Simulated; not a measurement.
Level of theory: DFT PBE, scalar-relativistic, plane waves, PAW. All cells share a 420 eV cutoff and Γ-centred k meshes spaced at most about 0.3 Å⁻¹ (about 0.25 or finer for metals, 2π included). No spin polarisation.

All energies are static (0 K, no zero-point motion).

Two forms of SiSn₅ were relaxed alike.

A.

```
CELL_PARAMETERS angstrom
2.89918 1.67384 5.33080
-2.89918 1.67384 5.33080
0.00000 -3.34768 5.33080
ATOMIC_POSITIONS crystal
Si 0.50000 0.50000 0.50000
Sn 0.16315 0.16315 0.16315
Sn 0.65394 0.34606 0.00000
Sn 0.00000 0.65394 0.34606
Sn 0.83685 0.83685 0.83685
Sn 0.34606 0.00000 0.65394
```

B.

```
CELL_PARAMETERS angstrom
4.56838 0.00000 0.00000
-2.28419 3.95634 0.00000
0.00000 0.00000 22.50313
ATOMIC_POSITIONS crystal
Si 0.33333 0.66667 0.01278
Si 0.66667 0.33333 0.98722
Sn 0.33333 0.66667 0.12988
Sn 0.66667 0.33333 0.87012
Sn 0.00000 0.00000 0.82402
Sn 0.00000 0.00000 0.69678
Sn 0.00000 0.00000 0.17599
Sn 0.00000 0.00000 0.30322
Sn 0.66667 0.33333 0.34947
Sn 0.66667 0.33333 0.47686
Sn 0.33333 0.66667 0.65053
Sn 0.33333 0.66667 0.52314
```

**Question.** Which form is favoured at zero pressure, and by what margin per atom?

**Answer.** B is lower, by 124 meV/atom. A has Si and Sn ordered on hcp sites, space group R32 (No. 155), 25.9 Å³/atom and no gap on its mesh; B has Si and Sn ordered on diamond sites, space group P-3m1 (No. 164), 33.9 Å³/atom and no gap. Counting Sn atoms around Si (those within 1.25 times the shortest such distance or 1.15 times the sum of covalent radii; the shortest distance is added where it is long for a bond), A has Si 12 from 3.3 Å and B has Si 1. The lower one is the more open, so pressure narrows the difference. Even the lower one lies +0.12 eV/atom against the reference forms of the elements (uncorrected), so neither is stable at this level. Both come from invented guesses.

The zero gap of P-3m1 may come from the functional, which often closes small gaps. Cells relaxed within their symmetry can be saddle points.
